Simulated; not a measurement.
All numbers below come from DFT PBE, scalar-relativistic, plane waves, PAW. Cutoff 420 eV, Γ-centred meshes of about 0.25 Å⁻¹ or finer for metals and 0.3 Å⁻¹ for insulators (2π included), Gaussian smearing. No spin polarisation.

These are static total energies at zero pressure.

Two forms of AlMoW3 were relaxed alike.

A. Space group R3m (No. 160), trigonal, a = 4.481 Å, c = 13.636 Å. Al has 3 Mo at 2.75 Å, 5 W at 2.76–2.83 Å and 6 W at 3.10–3.11 Å; Mo has 5 W at 2.65–2.70 Å, 3 Al at 2.75 Å and 6 W at 3.20–3.21 Å; around W on its first site lie 1 Mo at 2.66 Å, 6 W at 2.70–2.81 Å, 1 Al at 2.82 Å, 3 Al at 3.11 Å and 3 Mo at 3.20 Å; W on its second site is surrounded by 1 Mo at 2.65 Å, 4 W at 2.68–2.70 Å, 3 Al at 2.76 Å, 3 W at 3.19 Å and 3 Mo at 3.21 Å; W on its third site is surrounded by 4 W at 2.68–2.81 Å, 3 Mo at 2.70 Å, 1 Al at 2.83 Å, 3 Al at 3.10 Å and 3 W at 3.19 Å.

B. Space group I4mm (No. 107), tetragonal, a = 3.222 Å, c = 15.264 Å. Al is surrounded by 4 Mo at 2.75 Å, 4 W at 2.76 Å, 2 W at 2.97–3.00 Å and 4 Al at 3.22 Å; around Mo lie 4 W at 2.69 Å, 4 Al at 2.75 Å, 2 W at 3.09–3.11 Å and 4 Mo at 3.22 Å; W on its first site is surrounded by 4 Mo at 2.69 Å, 4 W at 2.82 Å, 1 Al at 2.97 Å and 5 W at 3.10–3.22 Å; around W on its second site lie 4 W at 2.69 Å, 4 Al at 2.76 Å, 5 W at 3.10–3.22 Å and 1 Mo at 3.11 Å; W on its third site is surrounded by 8 W at 2.69–2.82 Å, 1 Al at 3.00 Å, 1 Mo at 3.09 Å and 4 W at 3.22 Å.

Problem. Which is lower in energy, and by how much?

Solution. A is lower, by 57 meV/atom. A has space group R3m (No. 160), 15.8 Å³/atom and no gap on its mesh; B has space group I4mm (No. 107), 15.8 Å³/atom and no gap. Both come from trial cells of a structure search.

These runs have no spin–orbit coupling, which can matter for W. Trial moments fell under 0.15 μB along the way in R3m and I4mm; another start might hold them. With atoms moved at random, A came back. B had no clear such test and can be a saddle point.

Wall time of the runs, where recorded: PBE single point (2 runs, 5 atoms), 38 to 67 s each on one thread; PBE cell relaxation (2 runs, 5 atoms), 5.2 to 6.3 min each on one thread; PBE phonon run, 11 min on 3 threads. They ran on Intel Xeon Platinum 8259CL (Skylake/Cascade Lake). Launch command of the longest: `dft run input.yaml --threads 3 --pin off --max-ram 7680MiB --backend cpu --events-out ev --progress --plain --runs-dir out`. Each time covers all that its run computed. The hosts were shared, so the times are rough. The program was a development build.
